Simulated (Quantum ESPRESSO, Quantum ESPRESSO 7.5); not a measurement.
# 2H-WSe2, 1 layer against a metal electrode, stepped through the charge of the slab

Aim: how the results for 2H-WSe2, 1 layer against a metal electrode change with the charge of the slab.

Method: plane-wave DFT, PBE, GBRV ultrasoft pseudopotentials (geometry by pw.x at PBE-D3(BJ), GBRV ultrasoft), in Quantum ESPRESSO 7.5.

## Step 1: Set-up

The cell holds 3 atoms: 2 Se and 1 W. Its edges and angles: a = 3.320 Å, b = 3.320 Å, c = 19.740 Å, α = 90.0°, β = 90.0°, γ = 120.0°. It derives from WSe2. Vacuum lies along c.

Set-up: The slab is relaxed neutral under PBE-D3(BJ), then held. ESM with bc3: vacuum below and a metal electrode about 6 Å above the top atoms. Fermi-Dirac smearing of 0.004 Ry and a dense mesh. Charges are set per cell from the starting area.

Members 2, 3, 4.5, 6, 7 and 8 took the same steps and show in the table alone.

## Step 2: Variable-cell relaxation of the reference

What the set-up leaves free in this member is relaxed.

The input, ref.relax.in:

```
&control
  prefix = 'ref.relax'
  outdir = './out'
  pseudo_dir = './pseudo'
  nstep = 80
  forc_conv_thr = 0.0004
  calculation = 'vc-relax'
  etot_conv_thr = 1e-06
/
&system
  ibrav = 0
  nat = 3
  ntyp = 2
  ecutwfc = 50
  ecutrho = 250
  vdw_corr = 'grimme-d3'
  dftd3_version = 4
  occupations = 'smearing'
  smearing = 'fd'
  degauss = 0.004
/
&electrons
  conv_thr = 1e-09
  mixing_beta = 0.4
  electron_maxstep = 120
  mixing_mode = 'plain'
/
&ions
/
&cell
  cell_dofree = '2Dxy'
  press_conv_thr = 0.3
/
ATOMIC_SPECIES
  Se  78.9710  se_pbe_v1.uspp.F.UPF
  W   183.8400  w_pbe_v1.2.uspp.F.UPF
CELL_PARAMETERS angstrom
  3.32000000000000 0.00000000000000 0.00000000000000
  -1.66000000000000 2.87520434056434 0.00000000000000
  0.00000000000000 0.00000000000000 19.74034793390490
ATOMIC_POSITIONS crystal
  Se  0.333333333300 0.666666666700 0.405261347307
  W   0.000000000000 0.000000000000 0.500000000000
  Se  0.333333333300 0.666666666700 0.594738652693
K_POINTS automatic
  12 12 1 0 0 0
```

Command:

```bash
> OMP_NUM_THREADS=1 mpirun -n 4 pw.x -nk 4 -in ref.relax.in > ref.relax.out
```

The log of the run:

```text
Program PWSCF v.7.5 starts
[citation notice left out]

     Parallel version (MPI & OpenMP), running on       4 processor cores
     Number of MPI processes:                 4
     Threads/MPI process:                     1

     MPI processes distributed on     1 nodes
[...]
Current dimensions of program PWSCF are:
     Max number of different atomic species (ntypx) = 10
     Max number of k-points (npk) =  40000
     Max angular momentum in pseudopotentials (lmaxx) =  4
     Message from routine setup:
     using ibrav=0 with symmetry is DISCOURAGED, use correct ibrav instead

     K-points division:     npool     =       4
     Subspace diagonalization in iterative solution of the eigenvalue problem:
     a serial algorithm will be used

     G-vector sticks info
     --------------------
     sticks:   dense  smooth     PW     G-vecs:    dense   smooth      PW
     Sum         673     547    163                84943    60641   10021

     Using Slab Decomposition

     bravais-lattice index     =            0
     lattice parameter (alat)  =       6.2739  a.u.
     unit-cell volume          =    1271.6225 (a.u.)^3
     number of atoms/cell      =            3
     number of atomic types    =            2
     number of electrons       =        26.00
     number of Kohn-Sham states=           17
     kinetic-energy cutoff     =      50.0000  Ry
     charge density cutoff     =     250.0000  Ry
     scf convergence threshold =      1.0E-09
     mixing beta               =       0.4000
     number of iterations used =            8  plain     mixing
     energy convergence thresh.=      1.0E-06
     force convergence thresh. =      4.0E-04
     press convergence thresh. =      3.0E-01
     Exchange-correlation= SLA  PW   PBE  PBE
                           (   1   4   3   4   0   0   0)
     nstep                     =           80

     celldm(1)=   6.273891  celldm(2)=   0.000000  celldm(3)=   0.000000
     celldm(4)=   0.000000  celldm(5)=   0.000000  celldm(6)=   0.000000

     crystal axes: (cart. coord. in units of alat)
               a(1) = (   1.000000   0.000000   0.000000 )
               a(2) = (  -0.500000   0.866025   0.000000 )
               a(3) = (   0.000000   0.000000   5.945888 )

     reciprocal axes: (cart. coord. in units 2 pi/alat)
               b(1) = (  1.000000  0.577350 -0.000000 )
               b(2) = (  0.000000  1.154701  0.000000 )
               b(3) = (  0.000000 -0.000000  0.168183 )

     PseudoPot. # 1 for Se read from file:
     ./pseudo/se_pbe_v1.uspp.F.UPF
     Pseudo is Ultrasoft + core correction, Zval =  6.0
     Generated by new atomic code, or converted to UPF format
     Using radial grid of  877 points,  6 beta functions with:
                l(1) =   0
                l(2) =   0
                l(3) =   1
                l(4) =   1
                l(5) =   2
                l(6) =   2
     Q(r) pseudized with  8 coefficients,  rinner =    1.300   1.300   1.300
                                                       1.300   1.300

     PseudoPot. # 2 for W  read from file:
     ./pseudo/w_pbe_v1.2.uspp.F.UPF
     Pseudo is Ultrasoft + core correction, Zval = 14.0
     Generated by new atomic code, or converted to UPF format
     Using radial grid of  923 points,  8 beta functions with:
                l(1) =   0
                l(2) =   0
                l(3) =   0
                l(4) =   1
                l(5) =   1
                l(6) =   2
                l(7) =   2
                l(8) =   3
     Q(r) pseudized with  6 coefficients,  rinner =    1.350   1.350   1.350
                                                       1.350   1.350   1.350
                                                       1.350

     atomic species   valence    mass     pseudopotential
     Se                6.00    78.97100     Se( 1.00)
     W                14.00   183.84000     W ( 1.00)

     12 Sym. Ops. (no inversion) found

   Cartesian axes

     site n.     atom                  positions (alat units)
         1        Se     tau(   1) = (  -0.0000000   0.5773503   2.4096386  )
         2        W      tau(   2) = (   0.0000000   0.0000000   2.9729440  )
         3        Se     tau(   3) = (  -0.0000000   0.5773503   3.5362494  )

     --------------------------------------------
     DFT-D3 Dispersion Correction (3-body terms):
     --------------------------------------------
       Reference C6 values for interpolation:

         atom   Coordination number   C6
         Se         0.000           427.35
         Se         0.990           427.57
         Se         1.981           421.05
         W          0.000          1628.72
         W          1.929          1086.81
         W         10.915           796.19

       Values used:

         atom   Coordination number  R0_AB[au]  C6      C8
         Se         3.682            3.332    421.05  29958.36
         W          8.384            3.766    796.19 128250.55
         Se         3.682            3.332    421.05  29958.36

         Molecular C6 ( Ry / a.u.^6 ) =      4793.43

     number of k points=    19  Fermi-Dirac smearing, width (Ry)=  0.0040
                       cart. coord. in units 2pi/alat
        k(    1) = (   0.0000000   0.0000000   0.0000000), wk =   0.0138889
        k(    2) = (   0.0000000   0.0962250   0.0000000), wk =   0.0833333
        k(    3) = (   0.0000000   0.1924501   0.0000000), wk =   0.0833333
        k(    4) = (   0.0000000   0.2886751   0.0000000), wk =   0.0833333
        k(    5) = (   0.0000000   0.3849002   0.0000000), wk =   0.0833333
        k(    6) = (   0.0000000   0.4811252   0.0000000), wk =   0.0833333
        k(    7) = (   0.0000000  -0.5773503   0.0000000), wk =   0.0416667
        k(    8) = (   0.0833333   0.1443376   0.0000000), wk =   0.0833333
        k(    9) = (   0.0833333   0.2405626   0.0000000), wk =   0.1666667
        k(   10) = (   0.0833333   0.3367877   0.0000000), wk =   0.1666667
[...]
k(   19) = (   0.3333333   0.5773503   0.0000000), wk =   0.0277778

     Dense  grid:    84943 G-vectors     FFT dimensions: (  32,  32, 192)

     Smooth grid:    60641 G-vectors     FFT dimensions: (  30,  30, 180)

     Estimated max dynamical RAM per process >     214.13 MB

     Estimated total dynamical RAM >     794.30 MB

     Check: negative core charge=   -0.000001

     Initial potential from superposition of free atoms

     starting charge      25.8995, renormalised to      26.0000

     negative rho (up, down):  6.171E-02 0.000E+00
     Starting wfcs are   21 randomized atomic wfcs

[...]
3.3106

          k =-0.0000 0.0972 0.0000 (  7529 PWs)   bands (ev):

   -73.8841 -38.1262 -38.0086 -37.9965 -14.5423 -13.3561  -5.9445  -2.4470
    -2.3150  -2.0260  -1.1771  -0.9876  -0.2849   2.8463   2.9146   3.1743
     3.3395

          k =-0.0000 0.1945 0.0000 (  7558 PWs)   bands (ev):

   -73.8822 -38.1179 -38.0519 -38.0066 -14.2409 -13.2018  -5.5670  -3.2153
    -2.8170  -1.7432  -1.5959  -1.1723  -0.4411   2.2432   2.7175   2.8685
     3.7404

          k =-0.0000 0.2917 0.0000 (  7568 PWs)   bands (ev):

   -73.8796 -38.1103 -38.1067 -38.0205 -13.7867 -12.9718  -5.0962  -4.0850
    -3.4908  -2.0616  -1.5466  -1.3580  -0.8101   2.0666   2.5914   2.9541
     4.1337

          k =-0.0000 0.3889 0.0000 (  7590 PWs)   bands (ev):

   -73.8770 -38.1682 -38.0954 -38.0343 -13.2634 -12.7137  -5.3047  -4.2781
    -4.2183  -2.4519  -1.8457  -1.0938  -0.9969   2.2925   2.4925   3.4002
     4.4013

          k =-0.0000 0.4862 0.0000 (  7586 PWs)   bands (ev):

   -73.8751 -38.2101 -38.0872 -38.0444 -12.8133 -12.5012  -5.9454  -4.7826
    -4.0789  -2.7048  -2.0001  -1.0036  -0.7720   2.5727   2.6899   3.7587
     4.5375

[...]
the Fermi energy is     0.9549 ev

!    total energy              =    -246.54217780 Ry
     estimated scf accuracy    <          2.4E-13 Ry
     smearing contrib. (-TS)   =      -0.00000000 Ry
     internal energy E=F+TS    =    -246.54217780 Ry

     The total energy is F=E-TS. E is the sum of the following terms:
     one-electron contribution =    -991.97735451 Ry
     hartree contribution      =     496.56116438 Ry
     xc contribution           =    -100.72711189 Ry
     ewald contribution        =     349.67424608 Ry
     DFT-D3 Dispersion         =      -0.07312186 Ry

     convergence has been achieved in   3 iterations

     negative rho (up, down):  6.487E-02 0.000E+00

     Forces acting on atoms (cartesian axes, Ry/au):

     atom    1 type  1   force =     0.00000000    0.00000000   -0.00000125
     atom    2 type  2   force =    -0.00000000   -0.00000000    0.00000000
     atom    3 type  1   force =     0.00000000    0.00000000    0.00000125

     Total force =     0.000002     Total SCF correction =     0.000000
     SCF correction compared to forces is large: reduce conv_thr to get better values

     Computing stress (Cartesian axis) and pressure

     negative rho (up, down):  6.487E-02 0.000E+00
          total   stress  (Ry/bohr**3)                   (kbar)     P=       -0.18
   0.00000005  -0.00000000   0.00000000            0.01       -0.00        0.00
  -0.00000000   0.00000005   0.00000000           -0.00        0.01        0.00
   0.00000000   0.00000000  -0.00000384            0.00        0.00       -0.56

     Energy error            =      1.1E-10 Ry
     Gradient error          =      1.2E-06 Ry/Bohr
     Cell gradient error     =      7.5E-03 kbar

     bfgs converged in  11 scf cycles and  10 bfgs steps
     (criteria: energy <  1.0E-06 Ry, force <  4.0E-04 Ry/Bohr, cell <  3.0E-01 kbar)

     End of BFGS Geometry Optimization

     Final enthalpy           =    -246.5421777975 Ry

     File ./out/ref.relax.bfgs deleted, as requested
Begin final coordinates
     new unit-cell volume =   1245.39424 a.u.^3 (   184.54839 Ang^3 )
     density =      3.07530 g/cm^3

CELL_PARAMETERS (angstrom)
   3.285582737   0.000000000   0.000000000
  -1.642791368   2.845398116   0.000000000
   0.000000000   0.000000000  19.740347934

ATOMIC_POSITIONS (crystal)
Se               0.3333333333        0.6666666667        0.4146100382
W               -0.0000000000       -0.0000000000        0.5000000000
Se               0.3333333333        0.6666666667        0.5853899618
End final coordinates

[...]
Final scf calculation at the relaxed structure.
     The G-vectors are recalculated for the final unit cell
     Results may differ from those at the preceding step.

     G-vector sticks info
     --------------------
     sticks:   dense  smooth     PW     G-vecs:    dense   smooth      PW
     Sum         673     517    163                83311    59135    9841

     Using Slab Decomposition

     bravais-lattice index     =            0
     lattice parameter (alat)  =       6.2739  a.u.
     unit-cell volume          =    1245.3942 (a.u.)^3
     number of atoms/cell      =            3
     number of atomic types    =            2
     number of electrons       =        26.00
     number of Kohn-Sham states=           17
     kinetic-energy cutoff     =      50.0000  Ry
     charge density cutoff     =     250.0000  Ry
     scf convergence threshold =      1.0E-11
     mixing beta               =       0.4000
     number of iterations used =            8  plain     mixing
     press convergence thresh. =      3.0E-01
     Exchange-correlation= SLA  PW   PBE  PBE
                           (   1   4   3   4   0   0   0)

     celldm(1)=   6.273891  celldm(2)=   0.000000  celldm(3)=   0.000000
     celldm(4)=   0.000000  celldm(5)=   0.000000  celldm(6)=   0.000000

     crystal axes: (cart. coord. in units of alat)
               a(1) = (   0.989633   0.000000   0.000000 )
               a(2) = (  -0.494817   0.857048   0.000000 )
               a(3) = (   0.000000   0.000000   5.945888 )

     reciprocal axes: (cart. coord. in units 2 pi/alat)
               b(1) = (  1.010475  0.583398 -0.000000 )
               b(2) = ( -0.000000  1.166796  0.000000 )
               b(3) = (  0.000000 -0.000000  0.168183 )

     PseudoPot. # 1 for Se read from file:
     ./pseudo/se_pbe_v1.uspp.F.UPF
     Pseudo is Ultrasoft + core correction, Zval =  6.0
     Generated by new atomic code, or converted to UPF format
     Using radial grid of  877 points,  6 beta functions with:
                l(1) =   0
                l(2) =   0
                l(3) =   1
                l(4) =   1
                l(5) =   2
                l(6) =   2
     Q(r) pseudized with  8 coefficients,  rinner =    1.300   1.300   1.300
                                                       1.300   1.300

     PseudoPot. # 2 for W  read from file:
     ./pseudo/w_pbe_v1.2.uspp.F.UPF
     Pseudo is Ultrasoft + core correction, Zval = 14.0
     Generated by new atomic code, or converted to UPF format
     Using radial grid of  923 points,  8 beta functions with:
                l(1) =   0
                l(2) =   0
                l(3) =   0
                l(4) =   1
                l(5) =   1
                l(6) =   2
                l(7) =   2
                l(8) =   3
     Q(r) pseudized with  6 coefficients,  rinner =    1.350   1.350   1.350
                                                       1.350   1.350   1.350
                                                       1.350

     atomic species   valence    mass     pseudopotential
     Se                6.00    78.97100     Se( 1.00)
     W                14.00   183.84000     W ( 1.00)

     12 Sym. Ops. (no inversion) found

   Cartesian axes

     site n.     atom                  positions (alat units)
         1        Se     tau(   1) = (  -0.0000000   0.5713651   2.4652248  )
         2        W      tau(   2) = (  -0.0000000  -0.0000000   2.9729440  )
         3        Se     tau(   3) = (  -0.0000000   0.5713651   3.4806631  )

     --------------------------------------------
     DFT-D3 Dispersion Correction (3-body terms):
     --------------------------------------------
       Reference C6 values for interpolation:

         atom   Coordination number   C6
         Se         0.000           427.35
         Se         0.990           427.57
         Se         1.981           421.05
         W          0.000          1628.72
         W          1.929          1086.81
         W         10.915           796.19

       Values used:

         atom   Coordination number  R0_AB[au]  C6      C8
         Se         4.028            3.332    421.05  29958.36
         W          8.933            3.766    796.19 128250.55
         Se         4.028            3.332    421.05  29958.36
```

Run time: 3.7 min. Hardware: 4 MPI ranks of Intel Xeon at 2.70GHz, shared host; peak memory 1 GiB.

The steps of the relaxation:

```
step  energy less that of the first step (eV)  largest force (eV/Å)  volume (Å³)
   1                                   0.0000                2.6152       188.43
   2                                  -0.2864                1.9724       186.30
   3                                  -0.4946                1.1110       184.12
   4                                  -0.5675                0.2095       181.77
   5                                  -0.5720                0.0645       182.49
   6                                  -0.5727                0.0559       182.75
   7                                  -0.5734                0.0469       183.03
   8                                  -0.5742                0.0336       183.46
   9                                  -0.5749                0.0136       184.09
  10                                  -0.5751                0.0001       184.55
  11                                  -0.5751                0.0000       184.55
  12                                  -0.5739                0.0000       184.55
```

```
cell as run  before  after  change
      a (Å)   3.320  3.286  -1.0 %
      b (Å)   3.320  3.286  -1.0 %
```

The atoms that moved most (Å, along periodic axes as changes of fractional coordinates times the final cell, across vacuum about the mean position):

```
atom     dx     dy      dz  length
 Se1  0.000  0.000   0.185   0.185
 Se3  0.000  0.000  -0.185   0.185
```

The relaxed structure:

```xyz
3
Lattice="3.2856 0.0000 0.0000 -1.6428 2.8454 0.0000 0.0000 0.0000 19.7403" Properties=species:S:1:pos:R:3
Se    0.0000    1.8969    8.1845
W     0.0000    0.0000    9.8702
Se    0.0000    1.8969   11.5558
```

 The last row is no step: it is a fresh SCF in the final cell with a new plane-wave basis, +1 meV from the row before.

Read from the output:

| Item | Value |
| --- | --- |
| free energy | -3354.3761 eV |
| Fermi energy | 0.9551 eV |

(Continued in part 2 of 3.)

[Logs are printed without paths, hosts, clocks, repeated set-up lines and the standing remarks that a program may print on its own settings, such as how far it seeks lower states.]

[Hosts, paths, dates, database ids (printed as entryN), source tags and the programs' standing remarks are cut or masked in the printed files.]

[Maps of the electrostatic potential energy from the unnamed code leave out the sawtooth potential of an applied field or a dipole correction, so their vacuum need not be flat; planar profiles and work functions include it.]
